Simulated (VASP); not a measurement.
CCl, 4 atoms in the cell. The cell holds a slab with vacuum, 4 atoms: a = 2.837 Å, b = 2.837 Å, c = 32.000 Å, α = 90.00°, β = 90.00°, γ = 120.00°. The cell was built by a generator and needn't be a form met in nature. The cell isn't the ideal one: biaxial strain -0.020, atoms relaxed.

```yaml
Program: VASP 6.6.1
Task: relaxation of the atoms
Functional: PBE
Dispersion: D3(BJ)
Potentials_or_basis: VASP PAW PBE potentials, release 64 (C, Cl)
Cutoff: 520 eV
k_mesh: 12 × 12 × 1
Occupations: gaussian, width 0.02 eV
Spin: no spin polarisation
Dipole_correction: yes
Further_INCAR_settings: ALGO = Fast; EDIFF = 1e-07; IBRION = 2; EDIFFG = -0.01; NSW = 60
```

Potentials or basis: VASP PAW PBE potentials, release 64 (C, Cl).

Command:

```sh
$ cat potpaw_PBE.64/C/POTCAR potpaw_PBE.64/Cl/POTCAR > POTCAR
$ mpirun -np 1 vasp_std > vasp.out
```

Hardware: 1 thread of Intel(R) Xeon(R) 6975P-C (Granite Rapids), on a shared host.

How long does it take, and how much memory?

It took 2.9 min on 1 thread of Intel(R) Xeon(R) 6975P-C (Granite Rapids), on a shared host, peak memory 0.41 GiB. Counts: scf iterations 52, k points 19, ion steps 5.
